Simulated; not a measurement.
Ionic part of the dielectric constant of Rb$_{2}$S at 1.4 GPa, mode by mode

All numbers below come from an electronic-structure code, DFT PBEsol, scalar-relativistic, plane waves, PAW. Settings: 420 eV plane-wave cutoff, Γ-centred 6×6×6 mesh, fixed occupations. No spin polarisation. Phonons by linear response, acoustic sum rule imposed.

Symmetry: Fm-3m, No. 225, cubic system. The conventional cell has a = 7.502 Å, b = 7.502 Å, c = 7.502 Å, α = 90.00°, β = 90.00°, γ = 90.00°. S (site symmetry m-3m) has 8 Rb at 3.25 Å as nearest neighbours. Rb (site symmetry -43m) is surrounded by 4 S at 3.25 Å.

The cell is the ideal cubic antifluorite prototype; whether it is the stable structure of this composition wasn't checked.

The primitive cell has V = 105.54 Å³ and ε∞,zz = 3.314. Each polar mode adds Δε = (4.92064×10⁷/V)·S/ν² along z, with S its oscillator strength in e²/amu, ν in cm⁻¹ and V in Å³.

Q: From these modes, find each Δε and ε0,zz.
| ν (cm⁻¹) | S_zz (e²/amu) |
| --- | --- |
| 166.5 | 0.1448 |

A:
| ν (cm⁻¹) | Δε |
| --- | --- |
| 166.5 | 2.44 |

The sum is 2.435, so ε0,zz = 5.75; the run's tensor has 5.75.

Q: Where do the longitudinal modes lie for a wave vector along z?

A: At 219 cm⁻¹. The Lyddane–Sachs–Teller product Π(ν_LO/ν_TO)² = 1.73 matches ε0/ε∞ = 1.73.

Cost: the PBEsol phonon run behind this took 30 s of wall time on one thread (processor not recorded). The command was `dft run input.yaml --threads 1 --pin off --max-ram 1228MiB --backend cpu --events-out ev --progress --plain --runs-dir out`. The program was a development build.
